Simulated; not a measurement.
**Hf2Bi3O2: from a guess to a relaxed structure**

Computed with an electronic-structure code, DFT PBE, scalar-relativistic, plane waves, PAW. Cutoff 420 eV, Gaussian smearing, Γ-centred meshes. Cell and atoms relax first on a coarse mesh, the cell is then made exact in the group found at 0.06 to 0.08 Å, and last on a converged mesh; the steps can't lower the symmetry of their start. No spin polarisation.

Recipe of this trial structure of Hf2Bi3O2: random cell by space group and Wyckoff sites (Cmmm, No. 65). Its size is a rough estimate.

```cif
data_structure
_symmetry_space_group_name_H-M 'Cmmm'
_symmetry_Int_Tables_number 65
_cell_length_a 7.9014
_cell_length_b 8.1570
_cell_length_c 4.8284
_cell_angle_alpha 90.000
_cell_angle_beta 90.000
_cell_angle_gamma 90.000
_cell_volume 311.19
loop_
_atom_site_label
_atom_site_type_symbol
_atom_site_symmetry_multiplicity
_atom_site_Wyckoff_symbol
_atom_site_fract_x
_atom_site_fract_y
_atom_site_fract_z
_atom_site_occupancy
Hf1 Hf 4 e 0.25000 0.25000 0.00000 1
Bi1 Bi 4 f 0.25000 0.25000 0.50000 1
Bi2 Bi 2 b 0.50000 0.00000 0.00000 1
O1 O 4 i 0.50000 0.80615 0.00000 1
```

The zero of energy is the elements' standard structures at the same level (O₂ as a molecule); no fitted shifts are applied.

Question: Describe the relaxed structure.

Answer: The symmetry stays Cmmm (No. 65). The volume per atom grows by 34.3 %, from 22.2 to 29.8 Å³. The shortest distance goes from 1.58 Å (Bi–O) to 1.97 Å (Hf–O). The end is written in a standard setting, so origin, axes and order of atoms can differ from the start's. Conventional cell: a = 6.850 Å, b = 10.060 Å, c = 6.064 Å. Around Hf lie 2 O at 1.97 Å, 4 Bi at 3.03–3.04 Å and 2 Hf at 3.42 Å; around Bi on a site of symmetry 2/m lie 2 Hf at 3.03 Å, 2 Bi at 3.42 Å and 4 O at 3.62 Å; Bi on a site of symmetry mmm has 4 Hf at 3.04 Å and 2 O at 3.49 Å; around O lie 2 Hf at 1.97 Å, 1 O at 3.08 Å and 7 Bi at 3.49–3.75 Å.

```
Hf Bi O
1.0
     3.42480   -5.03011    0.00000
     3.42480    5.03011    0.00000
     0.00000    0.00000    6.06428
Hf Bi O
2 3 2
Direct
  0.00000 0.50000 0.00000
  0.50000 0.00000 0.00000
  0.00000 0.50000 0.50000
  0.50000 0.00000 0.50000
  0.50000 0.50000 0.00000
  0.84712 0.15288 0.00000
  0.15288 0.84712 0.00000
```

Question: Give its energy and gap.

Answer: The energy over the elements is −0.97 eV/atom and the gap on the 6×6×6 mesh of the 7-atom cell is 0 eV (a metal).

The last run used Gaussian smearing of 0.10 eV. Spin–orbit coupling, which can matter for Bi and Hf, is left out. An odd number of electrons in the primitive cell allows no gap without spin; a larger cell or a magnetic state could open one. Symmetry constrained the relaxation, so the result can be a saddle point. Another cell of the same search, in Cmmm, lies 55 meV/atom lower, so this cell isn't the stable form at this level.

Cost: 3 of the runs behind this (PBE cell relaxation; inputs of 7 atoms) took 3.2 to 24 min of wall time each, on one thread of Arm Neoverse V1. Launch command: `dft run input.yaml --threads 1 --pin off --max-ram 2560MiB --backend cpu --events-out ev --progress --plain --runs-dir out`. The hosts were shared with other jobs. The program was a development build.
